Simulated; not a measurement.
Level of theory: DFT PBE, scalar-relativistic, plane waves, PAW. All cells share a 420 eV cutoff and Γ-centred k meshes spaced at most about 0.3 Å⁻¹ (about 0.25 or finer for metals, 2π included). No spin polarisation.

These are static total energies at zero pressure.

Compare these two cells of SbO5, each relaxed at this level.

A. Space group P6/mmm (No. 191), hexagonal, a = 3.765 Å, c = 5.853 Å. Around Sb lie 6 O at 2.17 Å; O on a site of symmetry mmm is surrounded by 4 O at 1.88 Å (long contacts); O on a site of symmetry -6m2 has 3 Sb at 2.17 Å and 3 O at 2.17 Å.

B. Space group P6/mmm (No. 191), hexagonal, a = 4.631 Å, c = 4.064 Å. Around Sb lie 2 O at 2.03 Å; O on a site of symmetry 3m is surrounded by 1 O at 1.34 Å; around O on a site of symmetry 6/mmm lie 2 Sb at 2.03 Å.

Question: Which form is favoured at zero pressure, and by what margin per atom?

Answer: B is lower, by 0.69 eV/atom. A has space group P6/mmm (No. 191), 12.0 Å³/atom and no gap on its mesh; B has space group P6/mmm (No. 191), 12.6 Å³/atom and no gap. Counting O atoms around Sb (those within 1.25 times the shortest such distance or 1.15 times the sum of covalent radii), A has Sb 6 and B has Sb 2. B holds O–O pairs (shortest 1.34 Å, as in superoxide); in A the shortest O–O distance is 1.88 Å. Even the lower one lies +0.13 eV/atom against the reference forms of the elements (uncorrected), a margin that errors in the energy of the gaseous reference can exceed. Both come from invented guesses.

No dispersion correction is applied, so the spacing and binding between layers, chains or molecules are poorly described (P6/mmm at 12.0 Å³/atom, P6/mmm at 12.6 Å³/atom), and this can change margins and order among such cells. Spin–orbit coupling, which can matter for Sb, is left out. In P6/mmm at 12.0 Å³/atom, P6/mmm at 12.6 Å³/atom an odd number of electrons in the primitive cell allows no gap without spin; a larger cell or a magnetic state could open one. A magnetic state wasn't ruled out in cells without spin, among them P6/mmm at 12.0 Å³/atom, P6/mmm at 12.6 Å³/atom. Cells relaxed within their symmetry can be saddle points.

B is favoured by 0.69 eV/atom, and the likely reason is how each cell accommodates oxygen far in excess of antimony's valence. Antimony can supply at most its five valence electrons, too few to turn every oxygen into oxide, so the surplus must form O–O bonds. B does this with compact pairs at 1.34 Å, a length between those of molecular oxygen and peroxide, which suggests partly filled π* orbitals. In A the contacts of 1.88 Å are too long for a normal O–O single bond yet well inside the usual separation of closed-shell oxide ions, so they probably bring repulsion without much bonding in return. The greater number of Sb–O contacts in A evidently doesn't make up for this.

The ordering therefore supports O–O pairing over the stretched oxygen network, but not SbO5 as a viable compound: since the known antimony oxides form exothermically from the elements, B would be expected to lie well above a mixture of such an oxide and oxygen gas.
